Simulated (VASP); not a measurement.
Input of a VASP 6.6.1 run:

The input POSCAR:

```
Mg2ZnO3
1.0
    4.9361200000     -2.8509400000      0.0000000000
    4.9361200000      2.8509400000      0.0000000000
    0.0000000000      0.0000000000      5.2144700000
Mg Zn O
4 2 6
Direct
    0.8341610000      0.4988120000      0.4995100000
    0.4988120000      0.8341610000      0.9995100000
    0.1658390000      0.5011880000      0.9995100000
    0.5011880000      0.1658390000      0.4995100000
    0.1679180000      0.8320820000      0.4964930000
    0.8320820000      0.1679180000      0.9964930000
    0.5045570000      0.8324910000      0.3823090000
    0.1675090000      0.4954430000      0.3823090000
    0.8313330000      0.1686670000      0.3848060000
    0.8324910000      0.5045570000      0.8823090000
    0.4954430000      0.1675090000      0.8823090000
    0.1686670000      0.8313330000      0.8848060000
```

INCAR.step1

```
  ALGO = Fast
  EDIFF = 1E-7
  ENCUT = 520
  GGA = PE
  ISIF = 2
  ISMEAR = 0
  KPAR = 2
  LASPH = T
  LCHARG = T
  LREAL = F
  LWAVE = F
  NELM = 100
  PREC = Accurate
  SIGMA = 0.03
```

File KPOINTS.step1:

```
k-points
0
Gamma
  6 6 6
```

Contents of INCAR.step2:

```
  ALGO = Fast
  EDIFF = 1E-7
  ENCUT = 520
  GGA = PE
  ICHARG = 11
  ISIF = 2
  ISMEAR = 0
  KPAR = 2
  LASPH = T
  LCHARG = F
  LREAL = F
  LWAVE = F
  NELM = 100
  PREC = Accurate
  SIGMA = 0.05
```

Contents of KPOINTS.step2:

```
path GXSRAZGYX1A1TY,ZT
10
line-mode
reciprocal
 0.0000000000  0.0000000000  0.0000000000  G
 0.3333959087 -0.3333959087  0.0000000000  X

 0.3333959087 -0.3333959087  0.0000000000  X
 0.0000000000 -0.5000000000  0.0000000000  S

 0.0000000000 -0.5000000000  0.0000000000  S
 0.0000000000 -0.5000000000 -0.5000000000  R

 0.0000000000 -0.5000000000 -0.5000000000  R
 0.3333959087 -0.3333959087 -0.5000000000  A

 0.3333959087 -0.3333959087 -0.5000000000  A
 0.0000000000  0.0000000000 -0.5000000000  Z

 0.0000000000  0.0000000000 -0.5000000000  Z
 0.0000000000  0.0000000000  0.0000000000  G

 0.0000000000  0.0000000000  0.0000000000  G
-0.5000000000 -0.5000000000  0.0000000000  Y

-0.5000000000 -0.5000000000  0.0000000000  Y
-0.3333959087 -0.6666040913  0.0000000000  X1

-0.3333959087 -0.6666040913  0.0000000000  X1
-0.3333959087 -0.6666040913 -0.5000000000  A1

-0.3333959087 -0.6666040913 -0.5000000000  A1
-0.5000000000 -0.5000000000 -0.5000000000  T

-0.5000000000 -0.5000000000 -0.5000000000  T
-0.5000000000 -0.5000000000  0.0000000000  Y

 0.0000000000  0.0000000000 -0.5000000000  Z
-0.5000000000 -0.5000000000 -0.5000000000  T
```

Potentials or basis: VASP PAW PBE potentials, release 64 (Mg, Zn, O).

Run with:

```bash
$ cat potpaw_PBE.64/Mg/POTCAR potpaw_PBE.64/Zn/POTCAR potpaw_PBE.64/O/POTCAR > POTCAR
$ cp INCAR.step1 INCAR
$ cp KPOINTS.step1 KPOINTS
$ mpirun -np 2 vasp_std > vasp.out
$ cp INCAR.step2 INCAR
$ cp KPOINTS.step2 KPOINTS
$ mpirun -np 2 vasp_std > vasp.out
```

Problem. Estimate the band gap on the k mesh.

Solution. 2.50 eV, direct.

Problem. Predict the band gap along the path.

Solution. 2.50 eV, direct.

Levels at the corners of the path, in eV from the valence-band top:
| point | band 31 | band 32 | band 33 | band 34 | band 35 | band 36 | band 37 | band 38 |
| --- | --- | --- | --- | --- | --- | --- | --- | --- |
| Γ | -0.49 | -0.09 | -0.06 | 0.00 | 2.50 | 6.78 | 8.08 | 8.08 |
| X | -0.56 | -0.29 | -0.26 | -0.17 | 5.20 | 5.73 | 6.04 | 8.10 |
| X | -0.56 | -0.29 | -0.26 | -0.17 | 5.20 | 5.73 | 6.04 | 8.10 |
| S | -0.47 | -0.36 | -0.29 | -0.23 | 4.96 | 5.34 | 7.37 | 7.51 |
| S | -0.47 | -0.36 | -0.29 | -0.23 | 4.96 | 5.34 | 7.37 | 7.51 |
| R | -0.60 | -0.60 | -0.36 | -0.36 | 6.09 | 6.09 | 6.56 | 6.56 |
| R | -0.60 | -0.60 | -0.36 | -0.36 | 6.09 | 6.09 | 6.56 | 6.56 |
| A | -0.57 | -0.57 | -0.41 | -0.41 | 6.08 | 6.08 | 6.66 | 6.66 |
| A | -0.57 | -0.57 | -0.41 | -0.41 | 6.08 | 6.08 | 6.66 | 6.66 |
| Z | -0.26 | -0.26 | -0.22 | -0.22 | 4.91 | 4.91 | 8.33 | 8.33 |
| Z | -0.26 | -0.26 | -0.22 | -0.22 | 4.91 | 4.91 | 8.33 | 8.33 |
| Γ | -0.49 | -0.09 | -0.06 | 0.00 | 2.50 | 6.78 | 8.08 | 8.08 |
| Γ | -0.49 | -0.09 | -0.06 | 0.00 | 2.50 | 6.78 | 8.08 | 8.08 |
| Y | -0.57 | -0.47 | -0.22 | -0.17 | 4.88 | 5.57 | 6.97 | 7.52 |
| Y | -0.57 | -0.47 | -0.22 | -0.17 | 4.88 | 5.57 | 6.97 | 7.52 |
| X1 | -0.56 | -0.29 | -0.26 | -0.17 | 5.20 | 5.73 | 6.04 | 8.10 |
| X1 | -0.56 | -0.29 | -0.26 | -0.17 | 5.20 | 5.73 | 6.04 | 8.10 |
| A1 | -0.57 | -0.57 | -0.41 | -0.41 | 6.08 | 6.08 | 6.66 | 6.66 |
| A1 | -0.57 | -0.57 | -0.41 | -0.41 | 6.08 | 6.08 | 6.66 | 6.66 |
| T | -0.59 | -0.59 | -0.43 | -0.43 | 6.07 | 6.07 | 6.67 | 6.67 |
| T | -0.59 | -0.59 | -0.43 | -0.43 | 6.07 | 6.07 | 6.67 | 6.67 |
| Y | -0.57 | -0.47 | -0.22 | -0.17 | 4.88 | 5.57 | 6.97 | 7.52 |
| Z | -0.26 | -0.26 | -0.22 | -0.22 | 4.91 | 4.91 | 8.33 | 8.33 |
| T | -0.59 | -0.59 | -0.43 | -0.43 | 6.07 | 6.07 | 6.67 | 6.67 |

Caveat: the log is that of the step along the path at fixed density, whose energy, stress, charges and moments have no meaning.

The PBE band structure behind this (12 atoms in its input) took 4.7 min on 2 MPI ranks of Intel Xeon 6975P-C (Granite Rapids). The host was shared, so the time is rough.
